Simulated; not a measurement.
Level of theory: DFT PBE, scalar-relativistic, plane waves, PAW. All cells share a 420 eV cutoff and Γ-centred k meshes spaced at most about 0.3 Å⁻¹ (about 0.25 or finer for metals, 2π included). No spin polarisation.

Temperature and zero-point effects are left out.

Task: Which of these relaxed structures of Na₂Yb₃P is the lowest in energy?
A.

Space group P4mm (No. 99). a = 4.525 Å, b = 4.525 Å, c = 11.552 Å, α = 90.00°, β = 90.00°, γ = 90.00°
| atom | site | symmetry | x | y | z |
| --- | --- | --- | --- | --- | --- |
| Na | 1b | 4mm | 0.5000 | 0.5000 | 0.6181 |
| Na | 1a | 4mm | 0.0000 | 0.0000 | 0.8530 |
| Yb | 2c | 2mm. | 0.5000 | 0.0000 | 0.1285 |
| Yb | 1a | 4mm | 0.0000 | 0.0000 | 0.3926 |
| P | 1a | 4mm | 0.0000 | 0.0000 | 0.6181 |

B.

Space group P4/mmm (No. 123). a = 6.343 Å, b = 6.343 Å, c = 5.647 Å, α = 90.00°, β = 90.00°, γ = 90.00°
```tsv
atom	site	symmetry	x	y	z
Na	1d	4/mmm	0.5000	0.5000	0.5000
Na	1b	4/mmm	0.0000	0.0000	0.5000
Yb	1c	4/mmm	0.5000	0.5000	0.0000
Yb	2e	mmm.	0.0000	0.5000	0.5000
P	1a	4/mmm	0.0000	0.0000	0.0000
```

C.

Space group P6/mmm (No. 191). a = 6.592 Å, b = 6.592 Å, c = 5.729 Å, α = 90.00°, β = 90.00°, γ = 120.00°
```
atom  site  symmetry       x       y       z
  Na    2c      -6m2  0.3333  0.6667  0.0000
  Yb    3g       mmm  0.5000  0.0000  0.5000
   P    1a     6/mmm  0.0000  0.0000  0.0000
```

Result: A. The next of these, C, lies 0.39 eV/atom higher. Counting Na or Yb atoms around P (for each partner element, those within 1.25 times its shortest distance or 1.15 times the sum of covalent radii, where it is the nearest in units of that sum or under 1.3; a plus sign parts groups by distance over the sum of covalent radii; the shortest distance is added where it exceeds 1.18 times the sum of covalent radii): A has P 2+4; C has P 6 from 3.8 Å; B has P 2. All come from invented guesses. The lowest form computed isn't among them: it has space group P4/mmm (No. 123), 31.3 Å³/atom and lies 0.52 eV/atom below the best shown. Even the lowest of the cells shown lies +0.23 eV/atom against the elements.

The 4f shell of Yb is treated without a Hubbard U. Cells relaxed within their symmetry can be saddle points. Some candidate types were left out of the draw beforehand, so a known form may be missing.
